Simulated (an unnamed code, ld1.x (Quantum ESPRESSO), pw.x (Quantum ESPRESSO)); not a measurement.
## Equation-of-state test of one PAW potential (hafnium (Hf))

* Element: hafnium
* Generator: ld1.x (Quantum ESPRESSO) 7.5
* Type: PAW
* Functional: LDA (PW92)
* Relativity: scalar-relativistic
* Frozen core: [Kr] 4d10 4f14
* Valence charge: 12
* Reference configuration: 5s2 5p6 5d2 6s2 6p0
* Partial waves: 5s (bound): rcut 1.75, rcutus 2.30 bohr; 6s (bound): rcut 1.75, rcutus 2.30 bohr; 5p (bound): rcut 2.10, rcutus 2.30 bohr; 6p (bound, empty): rcut 2.10, rcutus 2.30 bohr; 5d (bound): rcut 2.05, rcutus 2.55 bohr; 5d channel at 1.2 Ry: rcut 2.05, rcutus 2.55 bohr
* Local potential: all-electron potential smoothed inside 1.95 bohr (lloc = -1)
* Core correction: Bessel-smoothed model core, default radius (core density twice the valence density)
* Augmentation charge: PSQ, inside the norm-conserving radii

Atomic tests: configuration tests: test run stopped at test 2 of 9 (negative rho); lowest eigenvalue of the overlap operator: -2.05 (d channel); it is negative, so in a basis up to 400 Ry S is not positive definite; density cutoff estimated by the generator: 113 Ry.

Crystal test: sc Hf in pw.x 7.5, no spin, 12³ k-points, Fermi–Dirac smearing 0.01 Ry, cutoffs 40/320 Ry. The lattice is a test structure that the element need not adopt, and mesh and smearing are coarse.

pw.x input:

```
&control
  calculation='scf', prefix='x', pseudo_dir='./', outdir='./tmp', tstress=.true., disk_io='none'
/
&system
  ibrav=0, nat=1, ntyp=1, ecutwfc=40, ecutrho=320, nbnd=14,
  occupations='smearing', smearing='fd', degauss=0.01
/
&electrons
  conv_thr=1e-09, mixing_beta=0.4, electron_maxstep=70
/
ATOMIC_SPECIES
Hf 1.0 Hf.UPF
CELL_PARAMETERS angstrom
  2.83485347 0.00000000 0.00000000
  0.00000000 2.83485347 0.00000000
  0.00000000 0.00000000 2.83485347
ATOMIC_POSITIONS crystal
Hf 0.0000 0.0000 0.0000
K_POINTS automatic
12 12 12 0 0 0
```

```bash
pw.x < Hf.scf.in > Hf.scf.out
```

Q: How does the run end?

A: Failed (cdiaghg: S matrix not positive definite). The atomic test gives a lowest overlap eigenvalue of -2.05 in the d channel. The ghost test of this file was not conclusive. Its overlap operator is not positive definite. Atomic configuration tests: test run stopped at test 2 of 9 (negative rho). The logarithmic derivative shows an extra or strongly shifted pseudo pole above the reference energy (d near -0.00 Ry). The log shows:

```
Message from routine setup:
     using ibrav=0 with symmetry is DISCOURAGED, use correct ibrav instead
     lattice parameter (alat)  =       5.3571  a.u.
     unit-cell volume          =     153.7406 (a.u.)^3
     number of electrons       =        12.00
     number of Kohn-Sham states=           14
     kinetic-energy cutoff     =      40.0000  Ry
     charge density cutoff     =     320.0000  Ry
     scf convergence threshold =      1.0E-09
     Exchange-correlation= SLA  PW   NOGX NOGC
     number of k points=    84  Fermi-Dirac smearing, width (Ry)=  0.0100
     Error in routine cdiaghg (28):
     S matrix not positive definite
```
